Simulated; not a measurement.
**Polymorphs of B3As4**

These are results of an electronic-structure code, DFT PBE, scalar-relativistic, plane waves, PAW, not measurements. Settings: cutoff 420 eV, Γ-centred meshes spaced at most about 0.3 Å⁻¹, and about 0.25 Å⁻¹ or finer for metals (2π included), Gaussian smearing. No spin polarisation.

Energies over the elements count from the elements' standard structures at the same level, with no fitted energy shifts.

All energies are static (0 K, no zero-point motion). Only the structures computed here compete, so a lower one can exist. The k mesh leaves some 4 meV/atom of noise in the energy of each metallic cell. No dispersion correction is applied, so the spacing and binding between layers, chains or molecules are poorly described (P-3m1 at 15.7 Å³/atom, P3m1, R-3m), and this can change margins and order among such cells. In P-43m, I-42m, P-3m1 at 15.2 Å³/atom, P3m1, R-3m an odd number of electrons in the primitive cell allows no gap without spin; a larger cell or a magnetic state could open one. The reference form of As is held partly by dispersion forces, which this level lacks.

Invented guesses were relaxed alike, and ends that match in structure were merged. ΔE counts from the first row. Coordination counts As atoms around B (those within 1.25 times the shortest such distance or 1.15 times the sum of covalent radii, 1.27 where that leaves under three; a slash parts the counts of unlike sites). The ends were matched against large subsets of the Crystallography Open Database and the Materials Project, so a missing match doesn't prove that a structure is unreported.

| # | reached from | type and space group | atoms | Å³/atom | coordination | ΔE (meV/atom) | gap on mesh (eV) | in databases |
| --- | --- | --- | --- | --- | --- | --- | --- | --- |
| 1 | a cell proposed by chemical analogy | P-43m (No. 215) | 7 | 15.5 | B 4 | 0 | 0.00 | no match |
| 2 | a cell proposed by chemical analogy | I-43d (No. 220) | 14 | 15.5 | B 4 | 14 | 0.00 | no match |
| 3 | a cell proposed by chemical analogy | I-42m (No. 121) | 7 | 15.7 | B 4 | 20 | 0.00 | no match |
| 4 | a cell proposed by chemical analogy | P-3m1 (No. 164) | 14 | 15.7 | B 3 | 68 | 0.00 | no match |
| 5 | Nb3S4 type (P-3m1) | P-3m1 (No. 164) | 7 | 15.2 | B 3/6 | 83 | 0.00 | no match |
| 6 | a cell proposed by chemical analogy | P6_3/m (No. 176) | 14 | 17.0 | B 4 | 118 | 0.00 | no match |
| 7 | random cell | P3m1 (No. 156) | 7 | 18.8 | B 3 | 265 | 0.00 | no match |
| 8 | Sn4As3 type (R-3m) | R-3m (No. 166) | 7 | 16.3 | B 3/6 | 298 | 0.00 | no match |

The lowest: Space group P-43m (No. 215), cubic, a = 4.769 Å. Around B lie 4 As at 2.07 Å; As is surrounded by 3 B at 2.07 Å. Its energy over the elements is +0.22 eV/atom. The separate elements lie lower, so it is unstable against them. An observed structure of this formula, if there is one, may be missing.

```cif
data_structure
_symmetry_space_group_name_H-M 'P-43m'
_symmetry_Int_Tables_number 215
_cell_length_a 4.7690
_cell_length_b 4.7690
_cell_length_c 4.7690
_cell_angle_alpha 90.000
_cell_angle_beta 90.000
_cell_angle_gamma 90.000
_cell_volume 108.46
loop_
_atom_site_label
_atom_site_type_symbol
_atom_site_symmetry_multiplicity
_atom_site_Wyckoff_symbol
_atom_site_fract_x
_atom_site_fract_y
_atom_site_fract_z
_atom_site_occupancy
B1 B 3 c 0.50000 0.00000 0.50000 1
As1 As 4 e 0.75243 0.75243 0.24757 1
```

The second: Space group I-43d (No. 220), cubic, a = 7.577 Å. B has 4 As at 2.05 Å; around As lie 3 B at 2.05 Å. Counting As atoms around B, the first and the second both have B 4. Cells relaxed within their symmetry can be saddle points. Some types were kept out of the candidates beforehand, so the set may lack a known form.
